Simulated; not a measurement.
## LuAu: checking an input

System: LuAu, a randomly packed, unrelaxed cell; the cell holds 2 atoms.

Computed with a development build ahead of 0.2.0, DFT, PBE, PAW, plane waves, scalar-relativistic.

```yaml
crystal:
  lattice:
    - [3.392406, 0.038187, 0.143314]
    - [-0.157027, 3.603013, 0.540203]
    - [-0.36302, 0.006725, 3.876554]
  atoms:
    - { symbol: Au, position: [0.164804, 0.139636, 0.71162] }
    - { symbol: Lu, position: [0.67143, 0.744475, 0.257337] }
hamiltonian:
  xc: pbe
  pseudopotentials: { kind: paw }
basis:
  ecutwfc: 420
kpoints:
  mp_grid: { grid: [8, 7, 7] }
scf:
  occupations: { method: gaussian, width: 0.1 }
  lower_state_search: "off"
  mixing: { algorithm: pulay2 }
output:
  forces: true
  stress: true
```

The run was started with:
```sh
dft run input.yaml --threads 2 --pin off --max-ram 5120MiB --backend cpu --events-out ev --progress --plain --runs-dir out
```

Machine: 2 threads of Arm Neoverse V1, with other jobs on the host.

**Question.** Does the program run this input?

**Answer.** No, it refuses it: YAML parse error: error: line 19 column 24: unknown variant `pulay2`, expected one of auto, anderson, broyden, msr1 [...]

**Question.** What has to change?

**Answer.** The fault: unknown mixer pulay2. Name one of the mixers that the message lists, or leave the key out. Without it the same cell converges in 7 iterations, with no gap on the k-mesh.
